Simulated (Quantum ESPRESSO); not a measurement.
# ZrB (Pmm2) in Quantum ESPRESSO: reference runs

How does ZrB come out in PBE? The cell is run as given.

All numbers are computed with Quantum ESPRESSO 7.5; they aren't measurements. Logs are shortened: lines on timing, memory, paths and dates and some standing lists are left out, and cuts for length are marked.

**1. The crystal as given**

The structure is orthorhombic, space group Pmm2 (No. 25). The conventional cell has a = 3.306 Å, b = 3.355 Å, c = 2.943 Å, α = 90.00°, β = 90.00°, γ = 90.00°. Around Zr (site symmetry mm2) lie 8 B at 2.60 to 2.99 Å and 2 Zr at 2.94 Å. Around B (site symmetry mm2) lie 8 Zr at 2.60 to 2.99 Å and 2 B at 2.94 Å.

The cell was built by a generator and needn't be a form met in nature.

**2. Single point, PBE**

Input file pw.in:

```
&CONTROL
  calculation = 'scf'
  prefix = 'pwscf'
  outdir = './tmp'
  pseudo_dir = './pseudo'
  tprnfor = .true.
  tstress = .true.
  disk_io = 'nowf'
/
&SYSTEM
  ibrav = 0
  nat = 2
  ntyp = 2
  ecutwfc = 55
  ecutrho = 440
  nbnd = 13
  occupations = 'smearing'
  smearing = 'fd'
  degauss = 0.00367493
/
&ELECTRONS
  conv_thr = 4d-10
  electron_maxstep = 120
  mixing_beta = 0.5
/
ATOMIC_SPECIES
Zr    91.2240 Zr_pbe_v1.uspp.F.UPF
B     10.8100 b_pbe_v1.4.uspp.F.UPF
CELL_PARAMETERS angstrom
   3.3062878900    0.0000000000    0.0000000000
   0.0000000000    3.3548418900    0.0000000000
   0.0000000000    0.0000000000    2.9433425900
ATOMIC_POSITIONS crystal
Zr     0.0000000000    0.5000000000    0.1430201400
B      0.5000000000    0.0000000000    0.7684669200
K_POINTS automatic
8 8 9 0 0 0
```

Potentials or basis: SSSP 1.3 efficiency PBE.

Command:

```console
$ OMP_NUM_THREADS=1 pw.x -in pw.in > pw.out
```

pw.out:

```text
This program is part of the open-source Quantum ESPRESSO suite
     for quantum simulation of materials; please cite
[... 9 lines left out ...]
     --------------------
     sticks:   dense  smooth     PW     G-vecs:    dense   smooth      PW
     Sum        1383     689    217                34327    12111    2103

     Using Slab Decomposition

     bravais-lattice index     =            0
     lattice parameter (alat)  =       6.2480  a.u.
     unit-cell volume          =     220.3181 (a.u.)^3
     number of atoms/cell      =            2
     number of atomic types    =            2
     number of electrons       =        15.00
     number of Kohn-Sham states=           13
     kinetic-energy cutoff     =      55.0000  Ry
     charge density cutoff     =     440.0000  Ry
     scf convergence threshold =      4.0E-10
     mixing beta               =       0.5000
     number of iterations used =            8  plain     mixing
     Exchange-correlation=  SLA  PW   PBX  PBC
                           (   1   4   3   4   0   0   0)

     celldm(1)=   6.247979  celldm(2)=   0.000000  celldm(3)=   0.000000
     celldm(4)=   0.000000  celldm(5)=   0.000000  celldm(6)=   0.000000

     crystal axes: (cart. coord. in units of alat)
               a(1) = (   1.000000   0.000000   0.000000 )
               a(2) = (   0.000000   1.014685   0.000000 )
               a(3) = (   0.000000   0.000000   0.890226 )

     reciprocal axes: (cart. coord. in units 2 pi/alat)
               b(1) = (  1.000000  0.000000  0.000000 )
               b(2) = (  0.000000  0.985527  0.000000 )
               b(3) = (  0.000000  0.000000  1.123311 )

     PseudoPot. # 1 for Zr read from file:
     Zr_pbe_v1.uspp.F.UPF
     Pseudo is Ultrasoft + core correction, Zval = 12.0
     Generated by new atomic code, or converted to UPF format
     Using radial grid of  887 points,  6 beta functions with:
                l(1) =   0
                l(2) =   0
                l(3) =   1
                l(4) =   1
                l(5) =   2
                l(6) =   2
     Q(r) pseudized with  6 coefficients,  rinner =    1.200   1.200   1.200
                                                       1.200   1.200

     PseudoPot. # 2 for B  read from file:
     b_pbe_v1.4.uspp.F.UPF
     Pseudo is Ultrasoft + core correction, Zval =  3.0
     Generated by new atomic code, or converted to UPF format
     Using radial grid of  781 points,  4 beta functions with:
                l(1) =   0
                l(2) =   0
                l(3) =   1
                l(4) =   1
     Q(r) pseudized with  8 coefficients,  rinner =    1.100   1.100   1.100

     atomic species   valence    mass     pseudopotential
     Zr               12.00    91.22400     Zr( 1.00)
     B                 3.00    10.81000     B ( 1.00)

      4 Sym. Ops. (no inversion) found

   Cartesian axes

     site n.     atom                  positions (alat units)
         1        Zr     tau(   1) = (   0.0000000   0.5073427   0.1273202  )
         2        B      tau(   2) = (   0.5000000   0.0000000   0.6841090  )

     number of k points=   125  Fermi-Dirac smearing, width (Ry)=  0.0037

     Number of k-points >= 100: set verbosity='high' to print them.

     Dense  grid:    34327 G-vectors     FFT dimensions: (  45,  45,  40)

     Smooth grid:    12111 G-vectors     FFT dimensions: (  30,  30,  27)

     Initial potential from superposition of free atoms

     starting charge      14.9976, renormalised to      15.0000

     negative rho (up, down):  6.070E-02 0.000E+00
     Starting wfcs are   17 randomized atomic wfcs

     Self-consistent Calculation

     iteration #  1     ecut=    55.00 Ry     beta= 0.50
     Davidson diagonalization with overlap
     ethr =  1.00E-02,  avg # of iterations =  2.0

     negative rho (up, down):  6.144E-02 0.000E+00

     total energy              =    -105.44678425 Ry
     estimated scf accuracy    <       0.15723256 Ry

     iteration #  2     ecut=    55.00 Ry     beta= 0.50
     Davidson diagonalization with overlap
     ethr =  1.05E-03,  avg # of iterations =  2.0

     negative rho (up, down):  6.155E-02 0.000E+00

     total energy              =    -105.49333933 Ry
     estimated scf accuracy    <       0.11611937 Ry

     iteration #  3     ecut=    55.00 Ry     beta= 0.50
     Davidson diagonalization with overlap
     ethr =  7.74E-04,  avg # of iterations =  1.0

     negative rho (up, down):  6.191E-02 0.000E+00

     total energy              =    -105.50915021 Ry
     estimated scf accuracy    <       0.00288993 Ry

     iteration #  4     ecut=    55.00 Ry     beta= 0.50
     Davidson diagonalization with overlap
     ethr =  1.93E-05,  avg # of iterations =  2.1

     negative rho (up, down):  6.196E-02 0.000E+00

     total energy              =    -105.50975037 Ry
     estimated scf accuracy    <       0.00048139 Ry

     iteration #  5     ecut=    55.00 Ry     beta= 0.50
     Davidson diagonalization with overlap
     ethr =  3.21E-06,  avg # of iterations =  1.2

     negative rho (up, down):  6.199E-02 0.000E+00

     total energy              =    -105.50982931 Ry
     estimated scf accuracy    <       0.00001703 Ry

     iteration #  6     ecut=    55.00 Ry     beta= 0.50
     Davidson diagonalization with overlap
     ethr =  1.14E-07,  avg # of iterations =  2.0

     negative rho (up, down):  6.198E-02 0.000E+00

     total energy              =    -105.50983092 Ry
     estimated scf accuracy    <       0.00000054 Ry

     iteration #  7     ecut=    55.00 Ry     beta= 0.50
     Davidson diagonalization with overlap
     ethr =  3.59E-09,  avg # of iterations =  2.2

     negative rho (up, down):  6.198E-02 0.000E+00

     total energy              =    -105.50983104 Ry
     estimated scf accuracy    <       0.00000010 Ry

     iteration #  8     ecut=    55.00 Ry     beta= 0.50
     Davidson diagonalization with overlap
     ethr =  6.92E-10,  avg # of iterations =  2.0

     negative rho (up, down):  6.198E-02 0.000E+00

     total energy              =    -105.50983106 Ry
     estimated scf accuracy    <          1.5E-09 Ry

     iteration #  9     ecut=    55.00 Ry     beta= 0.50
     Davidson diagonalization with overlap
     ethr =  1.01E-11,  avg # of iterations =  3.3

     negative rho (up, down):  6.198E-02 0.000E+00

     total energy              =    -105.50983106 Ry
     estimated scf accuracy    <          5.9E-10 Ry

     iteration # 10     ecut=    55.00 Ry     beta= 0.50
     Davidson diagonalization with overlap
     ethr =  3.94E-12,  avg # of iterations =  1.8

     negative rho (up, down):  6.198E-02 0.000E+00

     End of self-consistent calculation

     Number of k-points >= 100: set verbosity='high' to print the bands.

     the Fermi energy is    11.8882 ev

!    total energy              =    -105.50983106 Ry
     estimated scf accuracy    <          2.7E-12 Ry
     smearing contrib. (-TS)   =      -0.00114800 Ry
     internal energy E=F+TS    =    -105.50868305 Ry

     The total energy is F=E-TS. E is the sum of the following terms:
     one-electron contribution =     -19.40010307 Ry
     hartree contribution      =      15.41730516 Ry
     xc contribution           =     -20.52566569 Ry
     ewald contribution        =     -81.00021945 Ry

     convergence has been achieved in  10 iterations

     negative rho (up, down):  6.198E-02 0.000E+00

     Forces acting on atoms (cartesian axes, Ry/au):

     atom    1 type  1   force =     0.00000000    0.00000000    0.00787062
     atom    2 type  2   force =     0.00000000    0.00000000   -0.00787062

     Total force =     0.011131     Total SCF correction =     0.000001

     Computing stress (Cartesian axis) and pressure

     negative rho (up, down):  6.198E-02 0.000E+00
          total   stress  (Ry/bohr**3)                   (kbar)     P=     -162.32
  -0.00110676   0.00000000   0.00000000         -162.81        0.00        0.00
   0.00000000  -0.00104195   0.00000000            0.00     -153.28        0.00
   0.00000000   0.00000000  -0.00116164            0.00        0.00     -170.88

=------------------------------------------------------------------------------=
   JOB DONE.
=------------------------------------------------------------------------------=
```

Wall time 18 s (1 thread of Intel Xeon 6975P-C (Granite Rapids), shared host); peak memory 0.2 GiB.

What came out:

| Property | Result |
| --- | --- |
| Free energy | -1435.5344 eV |
| Pressure | -16.2 GPa |
| Largest force | 0.202 eV/Å |
| Band gap on the k mesh | none (metal or under the smearing width) |

Forces in eV/Å, atoms in the order of the input:
```
Zr   0.000  0.000  0.202
B    0.000  0.000 -0.202
```

Stress tensor (GPa, compression positive):
```
-16.28   0.00   0.00
  0.00 -15.33   0.00
  0.00   0.00 -17.09
```

Levels at points of the mesh, in eV from the Fermi level:
```csv
k point,band 5,band 6,band 7,band 8,band 9,band 10,band 11,band 12
"(0.00, 0.00, 0.00)",-8.81,-1.68,-1.33,1.47,1.67,3.22,4.57,4.59
"(0.00, -0.50, 0.00)",-6.33,-4.64,-0.89,-0.88,1.84,4.27,4.66,5.73
"(-0.50, 0.00, 0.00)",-6.24,-4.61,-1.09,-0.84,1.84,4.56,4.61,5.71
"(-0.50, -0.50, 0.00)",-6.80,-1.72,-1.66,-1.10,3.18,3.26,3.99,4.86
```

Caveat: so large a pressure means that the cell lies far from this level's equilibrium, or that cutoff or potentials fall short.
